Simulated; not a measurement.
## Which starts lead to the lowest Zr5Cl cell?

The calculation used an electronic-structure code, DFT PBE, scalar-relativistic, plane waves, PAW. Each cell gets a short relaxation within its symmetry: 420 eV, a coarse mesh through Γ, smearing of 0.2 eV, at most 16 steps to 0.08 eV/Å and 0.8 GPa. No spin polarisation. Energies are free energies per atom, good to about 0.1 eV/atom between metallic cells, end volumes are rough, and groups of ends are read at 0.1 Å.

The candidates are structure types from databases with the species swapped, cells proposed by chemical analogy and random cells on Wyckoff sites, with guessed sizes.

```
 #                     made from                 sites  V start (Å³/atom)
 1           random sites (Amm2)  Zr 2a, 4e, 4e; Cl 2b               21.9
 2            Mg5Sn cell (P-62m)      Zr 3f, 2d; Cl 1b               22.8
 3   proposed by analogy (P-3m1)  Zr 2d, 2d, 1b; Cl 1a               23.0
 4          random sites (F-43m)     Zr 16e, 4c; Cl 4b               21.1
 5           random sites (R-3m)      Zr 9d, 6c; Cl 3a               21.6
 6           random sites (P4mm)      Zr 4e, 1b; Cl 1a               23.2
 7           random sites (P31m)      Zr 2b, 3c; Cl 1a               23.0
 8         random sites (P6/mmm)      Zr 2e, 3g; Cl 1a               20.8
 9         random sites (P6/mmm)      Zr 2e, 3f; Cl 1a               20.3
10           random sites (Immm)      Zr 8l, 2a; Cl 2c               18.6
11           random sites (F222)  Zr 8f, 8h, 4d; Cl 4b               23.0
12           random sites (Cmm2)  Zr 4c, 4e, 2a; Cl 2a               18.4
13           random sites (Pmm2)  Zr 2g, 2e, 1a; Cl 1d               21.6
14            random sites (R3m)  Zr 3a, 3a, 9b; Cl 3a               18.0
15  proposed by analogy (P6/mmm)      Zr 4h, 1b; Cl 1a               23.0
16         random sites (P6/mmm)      Zr 3f, 2e; Cl 1b               23.0
17  proposed by analogy (P4/mmm)  Zr 2h, 2g, 1d; Cl 1a               22.5
18              MgCu5 cell (R32)      Zr 9e, 6c; Cl 3a               17.9
19          random sites (P-6m2)  Zr 2i, 1f, 2g; Cl 1b               23.1
20           GdRh5 cell (P6/mmm)      Zr 3g, 2c; Cl 1a               19.7
21          random sites (P-6m2)      Zr 3j, 2h; Cl 1a               22.9
22  proposed by analogy (P6/mmm)      Zr 3g, 2c; Cl 1a               22.0
23   proposed by analogy (P-6m2)  Zr 2h, 2g, 1d; Cl 1a               23.0
24          random sites (F-43m)     Zr 4d, 16e; Cl 4a               21.2
25          random sites (F-43m)     Zr 16e, 4a; Cl 4d               21.6
```

Question: Which candidates end lowest after the short relaxation, and how do the others rank?

Answer: The lowest end has space group P-6m2 (No. 187) and 22.1 Å³/atom; only candidate 23 reaches it. The lowest start before relaxing, candidate 23, is that one. 1 other end lies within 0.1 eV/atom of it, so the top isn't resolved yet.

```csv
#,E start (eV/atom),E end (eV/atom),end group,V end (Å³/atom),finished,same end as
23,0.12,0.00,P-6m2,22.1,yes,-
3,0.13,0.06,P-3m1,22.2,yes,-
17,0.24,0.12,P4/mmm,22.6,yes,-
14,1.70,0.21,R-3m,21.8,yes,-
5,0.55,0.21,R-3m,21.8,yes,14
12,3.83,0.29,Cmmm,22.8,yes,-
2,0.41,0.40,P-62m,22.4,yes,-
18,0.76,0.40,R32,22.7,yes,-
7,2.42,0.52,P31m,25.5,stopped early,-
1,7.50,0.53,Amm2,22.4,stopped early,-
15,0.61,0.54,P6/mmm,22.2,yes,-
10,5.28,0.56,Immm,25.1,yes,-
4,0.91,0.73,F-43m,24.0,yes,-
24,0.88,0.73,F-43m,24.0,yes,4
25,0.97,0.73,F-43m,23.9,yes,4
8,3.33,0.83,P6/mmm,38.3,yes,-
16,6.49,0.83,P6/mmm,37.7,yes,8
6,2.40,0.88,P4/mmm,23.4,yes,-
20,1.36,0.97,P6/mmm,25.9,yes,-
22,1.13,0.98,P6/mmm,26.0,yes,20
13,2.65,1.16,P-4m2,30.4,yes,-
11,1.92,1.19,F222,25.8,yes,-
19,5.70,1.23,P-6m2,29.1,yes,-
9,4.19,1.51,P6/mmm,34.8,yes,-
21,3.36,1.53,P-6m2,36.0,yes,-
```

Energies count from the lowest end; groups are read at 0.1 Å. Cells stopped early, at the step cap or the time limit, are upper bounds. Ends are matched loosely, so a merged end can be a slightly distorted copy, and ends listed apart can be strained forms of one structure.

A magnetic state wasn't ruled out in cells without spin, among them P-6m2, P-3m1, P4/mmm, R-3m. The runs shown took about 35 CPU minutes on Intel(R) Xeon(R) Processor @ 2.50GHz (Skylake/Cascade Lake), a shared host. Some types were kept out of the candidates beforehand, so the set may lack a known form.
